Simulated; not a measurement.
Theory: DFT PBE, scalar-relativistic, plane waves, PAW. All cells share a 420 eV cutoff and Γ-centred k meshes spaced about 0.3 Å⁻¹ or finer (0.25 for metals, 2π included). No spin polarisation.

These relaxed cells of HfSiW₃ both derive from the bcc lattice, more or less distorted, and differ in how Hf, Si and W are arranged on its sites.

Cell 1.

```xyz
10
Lattice="2.2183 -11.4410 0.0000 2.2183 11.4410 0.0000 0.0000 0.0000 3.2597" Properties=species:S:1:pos:R:3 pbc="T T T"
Hf    2.2183   -6.7559    0.0000
Hf    2.2183    6.7559    0.0000
Si    2.2183    4.1828    1.6298
Si    2.2183   -4.1828    1.6298
W     0.0000    0.0000    0.0000
W     2.2183    9.1738    1.6298
W     2.2183   -9.1738    1.6298
W     2.2183    2.1771    0.0000
W     2.2183    0.0000    1.6298
W     2.2183   -2.1771    0.0000
```

Cell 2.

```xyz
5
Lattice="-1.6364 1.6364 7.7020 1.6364 -1.6364 7.7020 1.6364 1.6364 -7.7020" Properties=species:S:1:pos:R:3 pbc="T T T"
Hf    0.0000    0.0000    0.0480
Si    0.0000    0.0000    9.4443
W     0.0000    0.0000    6.0909
W     0.0000    0.0000   12.2509
W     0.0000    0.0000    2.9739
```

**Question.** Which of the two orders is favoured, and by what margin per atom?

**Answer.** Cell 1 (Cmmm) is lower; cell 2 (I4mm) lies 105 meV/atom higher. Cell 1, 16.5 Å³/atom, no gap on its mesh: Hf has 4 Si at 2.80 Å, 2 W at 2.92 Å, 2 Hf at 3.03 Å, 2 Si at 3.05 Å, 2 Hf at 3.26 Å and 2 W at 3.35 Å; Si is surrounded by 2 W at 2.58 Å, 4 Hf at 2.80 Å, 2 W at 2.93 Å, 2 Hf at 3.05 Å and 2 Si at 3.26 Å; around W on a site of symmetry mmm lie 8 W at 2.75–2.79 Å and 6 W at 3.11–3.26 Å; around W on a site of symmetry m2m lie 6 W at 2.75–2.79 Å, 2 Hf at 2.92 Å, 2 Si at 2.93 Å and 4 W at 3.17–3.26 Å; 2 more sites not described. Cell 2, 16.5 Å³/atom, no gap on its mesh: around Hf lie 5 W at 2.85–2.93 Å, 4 Si at 2.87 Å, 1 W at 3.20 Å and 4 Hf at 3.27 Å; Si is surrounded by 4 W at 2.62 Å, 1 W at 2.81 Å, 4 Hf at 2.87 Å, 4 Si at 3.27 Å and 1 W at 3.35 Å; W on its first site is surrounded by 4 W at 2.78 Å, 4 Hf at 2.85 Å, 5 W at 3.12–3.27 Å and 1 Si at 3.35 Å; W on its second site is surrounded by 8 W at 2.78–2.80 Å, 1 Si at 2.81 Å, 1 Hf at 3.20 Å and 4 W at 3.27 Å; 1 more site not described.

Spin–orbit coupling, which can matter for Hf and W, is left out. Cells relaxed within their symmetry can be saddle points. Other orderings may lie lower.

Of two of the runs behind this (PBE cell relaxation; inputs of 5 to 10 atoms), the shorter took 19 min of wall time and the longer 23 min, on one thread of Intel Xeon at 2.5 GHz (Skylake/Cascade Lake). Launch command: `dft run input.yaml --threads 1 --pin off --max-ram 2560MiB --backend cpu --events-out ev --progress --plain --runs-dir out`. The hosts were shared, and the program was a development build.
